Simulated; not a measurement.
Polymorphs of SnO₃

Method: DFT PBE, scalar-relativistic, plane waves, PAW. Settings: cutoff 420 eV, Γ-centred meshes spaced at most about 0.3 Å⁻¹, and about 0.25 Å⁻¹ or finer for metals (2π included), Gaussian smearing. No spin polarisation.

The zero of energy is the elements' standard structures at the same level (O₂ as a molecule); no fitted shifts are applied. The references include grey tin.

All energies are static (0 K, no zero-point motion). The comparison covers the computed candidates alone. No dispersion correction is applied, so the spacing and binding between layers, chains or molecules are poorly described (Cmcm, P6_3/mmc at 11.0 Å³/atom), and this can change margins and order among such cells. Kohn–Sham gaps at this level usually fall short of measured ones.

Invented guesses were relaxed alike, and ends that match in structure were merged. ΔE counts from the first row. Coordination counts O atoms around Sn (those within 1.25 times the shortest such distance or 1.15 times the sum of covalent radii; a plus sign parts nearer from farther groups; the shortest distance is added where it is long for a bond; a slash parts the counts of unlike sites). The ends were matched against large subsets of the Crystallography Open Database and the Materials Project, so a missing match doesn't prove that a structure is unreported.

```tsv
#	reached from	type and space group	atoms	Å³/atom	coordination	ΔE (meV/atom)	gap on mesh (eV)	in databases
1	anti-Na3As type (P6_3/mmc)	P6_3/mmc (No. 194)	8	11.6	Sn 5	0	0.00	no match
2	NdTe3 type (Cmcm)	Cmcm (No. 63)	8	12.4	Sn 5+4	113	0.00	no match
3	Mo3Ir type (Pm-3n)	Pm-3n (No. 223)	8	9.4	Sn 12	194	0.00	no match
4	BiF3 (D0_3) type (Fm-3m)	BiF3 (D0_3), Fm-3m (No. 225)	4	9.8	Sn 8+6	460	0.00	no match
5	TaIr3 type (P6_3/mmc)	P6_3/mmc (No. 194)	8	11.0	Sn 6	493	0.42	no match
6	Sc3Pb type (I4/mmm)	I4/mmm (No. 139)	4	10.1	Sn 4+8	532	0.00	no match
7	Dy3Al type (Pm-3m)	Pm-3m (No. 221)	4	10.1	Sn 12 from 2.4 Å	684	0.00	no match
8	random cell	Pm-3m (No. 221)	8	27.6	Sn 6/24 from 4.3 Å	877	0.00	no match
```

The lowest: Space group P6_3/mmc (No. 194), hexagonal, a = 3.679 Å, c = 7.912 Å. Sn has 5 O at 2.04–2.12 Å; O on a site of symmetry -6m2 has 3 Sn at 2.12 Å; O on a site of symmetry 3m is surrounded by 1 Sn at 2.04 Å and 3 O at 2.13 Å. Its energy over the elements is −0.35 eV/atom. Whether it is stable depends on the other phases of the system, which aren't compared here. An observed structure of this formula, if there is one, may be missing.

Space group P6_3/mmc (No. 194). a = 3.679 Å, b = 3.679 Å, c = 7.912 Å, α = 90.00°, β = 90.00°, γ = 120.00°
| atom | site | symmetry | x | y | z |
| --- | --- | --- | --- | --- | --- |
| Sn | 2c | -6m2 | 0.3333 | 0.6667 | 0.2500 |
| O | 2b | -6m2 | 0.0000 | 0.0000 | 0.2500 |
| O | 4f | 3m. | 0.3333 | 0.6667 | 0.5077 |

The second: Space group Cmcm (No. 63), orthorhombic, a = 3.288 Å, b = 18.373 Å, c = 3.288 Å. Around Sn lie 5 O at 2.05–2.15 Å and 4 O at 2.46 Å; O on its first site has 1 Sn at 2.05 Å, 4 Sn at 2.46 Å and 8 O at 2.64–2.74 Å; around O on its second site lie 2 Sn at 2.15 Å, 4 O at 2.33 Å and 2 O at 2.74 Å; around O on its third site lie 2 Sn at 2.15 Å, 4 O at 2.33 Å and 2 O at 2.74 Å. Counting O atoms around Sn, the first has Sn 5 and the second has Sn 5+4. Cells relaxed within their symmetry can be saddle points.

```yaml
crystal:
  lattice:
    - [1.64406, -9.18671, 0.00000]
    - [1.64406, 9.18671, 0.00000]
    - [0.00000, 0.00000, 3.28833]
  atoms:
    - { symbol: Sn, position: [0.17235, 0.82765, 0.25000] }
    - { symbol: Sn, position: [0.82765, 0.17235, 0.75000] }
    - { symbol: O, position: [0.28411, 0.71589, 0.25000] }
    - { symbol: O, position: [0.71589, 0.28411, 0.75000] }
    - { symbol: O, position: [0.59675, 0.40325, 0.25000] }
    - { symbol: O, position: [0.40325, 0.59675, 0.75000] }
    - { symbol: O, position: [0.09674, 0.90326, 0.75000] }
    - { symbol: O, position: [0.90326, 0.09674, 0.25000] }
```

Some types were kept out of the candidates beforehand, so the set may lack a known form.

The five-coordinate P6_3/mmc cell is the clear minimum of this set, yet its −0.35 eV/atom relative to the elements is a weak gain for a tin oxide. Rutile SnO₂ is bound far more strongly, so loss of oxygen to give SnO₂ is very probably downhill.

The reason lies in the electron count. Tin has only four valence electrons to give, too few to fill the 2p shells of three separate oxide ions. A closed-shell compound would need O–O bonds, as in an oxide peroxide, but the shortest O–O contacts in the two lowest cells, 2.13 and 2.33 Å, are much too long for peroxide. Holes therefore probably remain in the O 2p band, in keeping with the zero gaps. The TaIr₃-type cell, with a gap of 0.42 eV, breaks this pattern, perhaps through O–O bonding, but opening a gap doesn't make it competitive.

The metallic character thus belongs to these particular oxygen arrangements; distortions that pair the oxygens could lower the energy and open a gap.
